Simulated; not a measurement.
# Structure optimisation: lead, dhcp

Level of theory: DFT, PBEsol, plane waves (420 eV) with PAW, scalar-relativistic. (PAW data from PBE, frozen cores regenerated.)

k-point mesh 10×10×3, Fermi-Dirac smearing 0.1 eV, no spin polarisation. Cell and atoms relax.

Starting structure:

```yaml
crystal:
  lattice:
    - [3.5005272341, 0.0, 0.0]
    - [-1.7502636171, 3.0315455114, 0.0]
    - [0.0, 0.0, 11.4327219467]
  atoms:
    - { symbol: Pb, position: [0.0, 0.0, 0.0] }
    - { symbol: Pb, position: [0.0, 0.0, 0.5] }
    - { symbol: Pb, position: [0.3333333333, 0.6666666667, 0.25] }
    - { symbol: Pb, position: [0.6666666667, 0.3333333333, 0.75] }
hamiltonian:
  xc: pbesol
  pseudopotentials:
    kind: paw
    paw:
      Pb: "pseudopotentials/Pb.paw"
basis:
  ecutwfc: 420
  fft_grid_basis: typed
kpoints:
  mp_grid: { grid: [10, 10, 3], shift: [0, 0, 0] }
magnetization:
  spin_polarized: false
scf:
  occupations: { method: fermi_dirac, width: 0.1 }
relax:
  max_steps: 60
  f_tol: 0.01
  cell: {}
output:
  write_density: true
  write_potential: true
  elf: true
  volumetric_format: npy
```

Problem. What cell does the relaxation end in?

Solution. P6_3/mmc with a = 3.491 Å, c = 11.333 Å (c/a = 3.246); 29.91 Å³ per atom against 30.33 at the start (-1.4 %).

Problem. How much energy does the relaxation gain?

Solution. 1.0 meV per atom.

Timing: the PBEsol relaxation behind this (4 atoms in its input) took 6.3 s of wall time on 2 threads (processor not recorded). The program was a development build.
